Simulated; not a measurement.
**SiCl3, settings compared**

Launch command:

```bash
dft run input.yaml --threads 1 --pin off --max-ram 2560MiB --backend cpu --events-out ev --progress --plain --runs-dir out
```

input.yaml:

```yaml
crystal:
  lattice:
    - [3.104997, 5.378012, 0.0]
    - [-3.104997, 5.378012, 0.0]
    - [0.0, -3.585341, 5.78382]
  atoms:
    - { symbol: Si, position: [0.182, 0.182, 0.546] }
    - { symbol: Si, position: [0.818, 0.818, 0.454] }
    - { symbol: Cl, position: [0.422, 0.0785, 0.2415] }
    - { symbol: Cl, position: [0.741, 0.422, 0.2415] }
    - { symbol: Cl, position: [0.0785, 0.741, 0.2415] }
    - { symbol: Cl, position: [0.578, 0.9215, 0.7585] }
    - { symbol: Cl, position: [0.259, 0.578, 0.7585] }
    - { symbol: Cl, position: [0.9215, 0.259, 0.7585] }
  symmetry: { tolerance: 0.0003 }
kpoints:
  mp_grid: { grid: [4, 4, 4], shift: [0, 0, 0] }
magnetization:
  spin_polarized: false
scf:
  occupations: { method: cold, width: 0.0271 }
hamiltonian:
  pseudopotentials: { kind: paw }
  xc: pbe
basis:
  ecutwfc: 420
output:
  forces: true
  stress: true
  eigenvalues: true
relax:
  max_steps: 40
  cell: {}
```

Origin of the cell: a known structure type with other elements, at an estimated volume, so it need not be a known compound.

Output of this run (shortened):

```
Pseudopotentials: kind: paw
Pseudopotential: Si, paw, valence charge 4, recommended cutoff 420 eV (normal), Si.paw
Pseudopotential: Cl, paw, valence charge 7, recommended cutoff 420 eV (normal), Cl.paw
Functional definition: PBE
  exchange = pbe_x(kappa = kappa, mu = beta*pi^2/3)
  correlation = pbe_c(beta = beta)
Crystal: 8 atoms, lattice volume = 193.165 Å³
Basis set: ecut = 420 eV, 3793 PW (Γ), exchange–correlation on 90×90×96 points (8 copies of the dense FFT grid, shifted against one another)
Bands: 33, of which v1, the nominal top of the filled ones, is band 25 counted from 1 (24 counted from 0)
Symmetry: 6 space group operations
Space group: R-3 (ITA 148), of the structure as read, at distance tolerance 1.7e-3 Å
k-points: 14 of 64
[… 4 lines left out …]
Initial density: superposition of atomic densities (neutral atoms: chi_scale 0, normalization atom), corrected by the library's trained network
Functional: x = pbe(κ = 0.804, μ = 0.219515), c = pbe(β = 0.066725)
SCF iter   1: F=—  HF=-7753.133559 eV  Δρ=4.72e-3  dr2=2.77e-2  defer=2
SCF iter   2: F=—  HF=-7753.130165 eV  S|Δr|=    0.00e0  Δρ=1.73e-3  dr2=7.13e-3  defer=14
SCF iter   3: F=—  HF=-7753.128495 eV  S|Δr|=    0.00e0  Δρ=6.55e-4  dr2=1.06e-3  defer=14
SCF iter   4: F=—  HF=-7753.128318 eV  S|Δr|=    0.00e0  Δρ=3.01e-4  dr2=4.47e-4  defer=14
SCF iter   5: F=—  HF=-7753.128269 eV  S|Δr|=    0.00e0  Δρ=2.02e-4  dr2=1.90e-4  defer=14
SCF iter   6: F=—  HF=-7753.128219 eV  S|Δr|=    0.00e0  Δρ=8.45e-5  dr2=2.72e-5  defer=14
SCF iter   7: F=—  HF=-7753.128240 eV  S|Δr|=    0.00e0  Δρ=2.43e-5  dr2=1.72e-6  defer=14
SCF iter   8: F=-7753.128240 eV  HF=-7753.128240 eV  S|Δr|=    0.00e0  Δρ=4.20e-6  dr2=2.77e-8
relax step   1: F+E_penalty+E_count = -7753.128240 eV  Δ(F+E_penalty+E_count) = +0.000e0 eV  max|allowed force component| = 9.818e-1 eV/Å  Δτ_max = 0.0000 Å  P = -4.564 GPa  Ω = 193.165 Å³  ( […]
relax step   2: F+E_penalty+E_count = -7753.846609 eV  Δ(F+E_penalty+E_count) = -7.184e-1 eV  max|allowed force component| = 4.813e-1 eV/Å  Δτ_max = 0.1945 Å  P = -0.969 GPa  Ω = 196.574 Å³ […]
relax step   3: F+E_penalty+E_count = -7754.013297 eV  Δ(F+E_penalty+E_count) = -1.667e-1 eV  max|allowed force component| = 5.288e-1 eV/Å  Δτ_max = 0.0263 Å  P = +0.150 GPa  Ω = 193.886 Å³ […]
relax step   4: F+E_penalty+E_count = -7754.115653 eV  Δ(F+E_penalty+E_count) = -1.024e-1 eV  max|allowed force component| = 5.432e-1 eV/Å  Δτ_max = 0.0666 Å  P = +0.786 GPa  Ω = 198.484 Å³ […]
relax step   5: F+E_penalty+E_count = -7754.250468 eV  Δ(F+E_penalty+E_count) = -1.348e-1 eV  max|allowed force component| = 3.706e-1 eV/Å  Δτ_max = 0.1024 Å  P = +1.162 GPa  Ω = 202.889 Å³ […]
[… 6 lines left out …]
relax step  12: F+E_penalty+E_count = -7754.537753 eV  Δ(F+E_penalty+E_count) = -1.730e-2 eV  max|allowed force component| = 3.009e-3 eV/Å  Δτ_max = 0.0000 Å  P = +0.087 GPa  Ω = 247.071 Å³  stress off target by 1.74e-1 GPa […]
relax step  13: F+E_penalty+E_count = -7754.540381 eV  Δ(F+E_penalty+E_count) = -2.628e-3 eV  max|allowed force component| = 8.348e-3 eV/Å  Δτ_max = 0.0087 Å  P = +0.038 GPa  Ω = 252.369 Å³ […]
relax step  14: F+E_penalty+E_count = -7754.541017 eV  Δ(F+E_penalty+E_count) = -6.359e-4 eV  max|allowed force component| = 7.458e-3 eV/Å  Δτ_max = 0.0118 Å  P = +0.011 GPa  Ω = 256.077 Å³ […]
relax step  15: F+E_penalty+E_count = -7754.541101 eV  Δ(F+E_penalty+E_count) = -8.375e-5 eV  max|allowed force component| = 5.362e-3 eV/Å  Δτ_max = 0.0053 Å  P = -0.002 GPa  Ω = 257.377 Å³ […]
relax step  16: F+E_penalty+E_count = -7754.541507 eV  Δ(F+E_penalty+E_count) = -4.060e-4 eV  max|allowed force component| = 5.317e-3 eV/Å  Δτ_max = 0.0000 Å  P = -0.002 GPa  Ω = 257.377 Å³  stress off target by 1.67e-2 GPa […]
SCF 16 converged in 5 iterations: F = -7754.541507 eV  dr2 = 3.89e-11
basis re-selected at this cell: Δ(F+E_penalty+E_count) = -4.060e-4 eV, ΔP = +0.000 GPa vs the last step (what re-selecting the basis moved, of the pressure what is left beyond the Pulay corre […]
SCF converged after 5 iterations
Stability not checked: this state was not tested for a lower state beside it, because cold or Methfessel-Paxton smearing, or corrected tetrahedra, fill the levels in a way that the test cannot read (fill_not_monotonic; […]
Free energy (F): -7754.541507 eV
Harris-Foulkes:  -7754.541507 eV  (|F-HF|=2.36e-11)
Internal energy: -7754.544200 eV  (E = F + TS)
E sigma→0 (E₀):  -7754.542404 eV
Entropy (-TS):   0.002693 eV (0.337 meV/atom)
Fermi energy:    1.422790 eV
--- Per-component energies (eV) ---
  E_band       = -276.859498
  E_kinetic    = 1042.822111
  E_local      = -2117.185701  (includes V_loc(G=0)·N_el)
  E_nonlocal   = 221.113137
  E_hartree    = 690.225719
  E_xc         = -748.673729
  E_vxc        = -819.432687  (∫ρ·V_xc dr)
  E_paw        = -4979.725086  (= ΣΔE_a)
  E_vpaw       = 15.371662  (= ΣTr[D̂ρ^β])
  E_aug_tail   = 0.000555  (compensation charges beyond the density's cutoff)
  E_ewald      = -1863.121206
  E_smearing   = 0.002693  (= −TS)
  Σ components = -7754.541507   (vs F -7754.541507, Δ=0.00e0)
--- Forces (eV/Å), atoms counted from 1 ---
  atom   1  Si     0.000000    -0.000000    -0.003517
  atom   2  Si    -0.000000     0.000000     0.003517
  atom   3  Cl    -0.003737    -0.003982    -0.001381
  atom   4  Cl     0.005317    -0.001245    -0.001381
  atom   5  Cl    -0.001580     0.005227    -0.001381
  atom   6  Cl     0.003737     0.003982     0.001381
  atom   7  Cl    -0.005317     0.001245     0.001381
  atom   8  Cl     0.001580    -0.005227     0.001381
  max |Σ_I F_I| component: 1.89e-17 eV/Å
--- Stress (GPa, compression-positive) ---
       -0.011098       0.000000      -0.000000
       -0.000000      -0.011098       0.000000
        0.000000       0.000000       0.016723
  P = ⅓ Tr σ = -0.0018 GPa (-0.018 kbar)
--- Relaxed structure (14 steps of the walk, 13 accepted, 2 SCFs on fresh bases) ---
  F+E_penalty+E_count = -7754.541507 eV   max|allowed force component| = 5.317e-3 eV/Å   (the final SCF, on the basis selected at the relaxed cell)
  cell:  # Å, volume = 257.3766 Å³
    - [3.264773, 5.654753, -1.629e-7]
    - [-3.264773, 5.654753, -1.629e-7]
    - [6.069e-18, -3.769835, 6.970637]
  atoms:
    - { symbol: Si, position: [0.209614, 0.209614, 0.628841] }
    - { symbol: Si, position: [0.790386, 0.790386, 0.371159] }
    - { symbol: Cl, position: [0.441706, 0.028810, 0.256723] }
    - { symbol: Cl, position: [0.786207, 0.441706, 0.256723] }
    - { symbol: Cl, position: [0.028810, 0.786207, 0.256723] }
    - { symbol: Cl, position: [0.558294, 0.971190, 0.743277] }
    - { symbol: Cl, position: [0.213793, 0.558294, 0.743277] }
    - { symbol: Cl, position: [0.971190, 0.213793, 0.743277] }
```

The same input was run again with these changes:

1. `hamiltonian.xc` pbe → revpbe; `scf.occupations.width` 0.0271 → default; `scf.occupations.method` cold → tetrahedron
2. `scf.initial_density.chi_scale` default → 0.1
3. `kpoints.mp_grid.grid` [4, 4, 4] → [2, 2, 2]; `relax.f_tol` default → 0.001; `relax.max_displacement` default → 0.3
4. `crystal.symmetry` { tolerance: 0.0003 } → { detect: false }; `basis.ecutrho_ratio` default → 4; `basis.xc_grid` default → 3

```tsv
run	end	SCF iterations	volume (Å³/atom)	max force component (eV/Å)	moment (μB)	ΔE(σ→0) (meV/atom)
base	converged	118	32.17	0.005	–	0
1	converged	342	59.19	0.008	–	–
2	converged	117	32.17	0.005	–	0.00
3	converged	237	32.19	0.000	–	1.35
4	relaxation steps ran out	314	–	–	–	–
```

Energies are compared only where functional, datasets, charge and starting cell are the same.

Caveats of the base run: no dispersion correction, so spacings can come out too large where layers or molecules are weakly bound; no spin, though holes on the anions or broken bonds may carry moments; the k mesh is coarse if the cell is a metal; the relaxation held the start's symmetry, so the end may be a saddle point.

Run 1: forces and stress under tetrahedra may miss the slope of the energy; forces of this functional can be a tenth off on datasets made under PBE.

The base run ran for 83 s of wall time on 1 CPU thread(s) of a shared host, from the program's own first density.
